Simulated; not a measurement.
**KRuO$_{2}$: reading a single point**

```xyz
4
Lattice="3.4573 -0.0119 0.0071 -1.7389 2.9519 0.0033 -1.7195 1.0020 5.9215" Properties=species:S:1:pos:R:3 pbc="T T T"
Ru    0.1026    1.9108    3.0425
K    -3.2436    3.8817    5.6946
O    -1.8488    2.9944    4.0351
O     1.8476    1.0529    1.8411
```

The numbers come from plane-wave PAW DFT: PBE, spin-orbit coupling, 420 eV, 6×6×3 (shifted by 0, 0.5, 0.5 steps) k points, gaussian occupations (width 0.0136 eV). Nothing was relaxed.

Magnetic state (reached from a saved solution, and it need not be the lowest): Ru1 along (0.86, 0.18, -0.49).

Question: Is there a gap?

Answer: It is a metal, with about 3.2 states/eV a cell as the mean within 0.25 eV of the Fermi level, mostly Ru d (80 %) and O p (18 %).

Question: What does the stress say?

Answer: The pressure is -13.0 GPa (compression positive), so with the atoms held at these fractions the cell would first shrink; the forces are large, so a full relaxation may end otherwise. The principal stresses -16.2, -15.7, -7.2 GPa differ, so its shape would change too.

Question: Is it stable against the elements?

Answer: -0.71 eV an atom against the elements' usual phases (free molecules for gases, crystals otherwise, with no correction for O₂ or N₂), so it is bound against them; other compounds may still compete. Relaxing would lower it.

Question: Which atom feels the largest force, and which way?

Answer: The largest is on O3: 2.09 eV/Å, components (1.25, -0.50, -1.59). It makes 87° with the line to a nearest neighbour, Ru1 at 2.10 Å.

Origin: a cell with some sites substituted, so it need not be a known compound. Caveats: the k mesh is coarse if the cell is a metal; atoms or cell far from equilibrium; the SCF threshold is loose for a stress.

Run time, from a saved density: 100 s on 2 threads of Intel(R) Xeon(R) Platinum 8375C CPU @ 2.90GHz (Ice Lake), on a shared host, peak memory 0.87 GiB. The time holds forces, stress, Bader, DOS, ELF.
